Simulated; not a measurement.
Si7Ge (P-43m) at 3 levels of theory

One geometry, relaxed with PBE; plane waves with PAW potentials, scalar-relativistic. No spin polarisation. Gaps are the least over mesh and band path; pressure is positive in compression, and isn't given for hybrids.

```xyz
8
Lattice="5.5009 0.0000 0.0000 0.0000 5.5009 0.0000 0.0000 0.0000 5.5009" Properties=species:S:1:pos:R:3 pbc="T T T"
Si    0.0000    2.7505    2.7505
Si    4.1095    4.1095    1.3914
Si    2.7505    0.0000    2.7505
Si    2.7505    2.7505    0.0000
Si    4.1095    1.3914    4.1095
Si    1.3914    4.1095    4.1095
Si    1.3914    1.3914    1.3914
Ge    0.0000    0.0000    0.0000
```

```
level  cutoff (eV)  k mesh  gap (eV)  pressure (GPa)
  PBE          420   8×8×8      0.42             0.0
```

Task: What comes out on the same cell with r2SCAN, HSE06?

Result:
| level | cutoff (eV) | k mesh | gap (eV) | pressure (GPa) |
| --- | --- | --- | --- | --- |
| r2SCAN | 500 | 8×8×8 | 0.60 | -1.6 |
| HSE06 | 420 | 4×4×4 | 0.97 | - |

The structure comes from a proposed guess; another structure or a mixture of phases may lie lower.

Time and hardware: 5 of the runs behind this (inputs of 8 atoms) took 23 s to 37 min of wall time each (median 7.1 min), on one thread of Intel Xeon at 2.5 GHz (Skylake/Cascade Lake). The hosts were shared, and the program was a development build.
